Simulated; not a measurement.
## K, fcc: geometry optimisation

All numbers below come from DFT, BLYP, plane waves (420 eV) with PAW, scalar-relativistic. The PAW files were generated under PBE, with cores re-solved for the functional.

k-point mesh 8×8×8, Fermi-Dirac smearing 0.1 eV, no spin polarisation. Cell and atoms relax.

Starting structure:

```
K
1.0
     0.00000    3.29154    3.29154
     3.29154    0.00000    3.29154
     3.29154    3.29154    0.00000
K
1
Direct
  0.00000 0.00000 0.00000
```

Question: What cell does the relaxation end in?

Answer: Fm-3m with a = 6.722 Å; 75.93 Å³ per atom against 71.32 at the start (6.5 %).

Question: How much energy does the relaxation gain?

Answer: 3.5 meV per atom.

Run time: the BLYP relaxation behind this took 2.6 s of wall time on 2 threads (processor not recorded). The program was a development build.
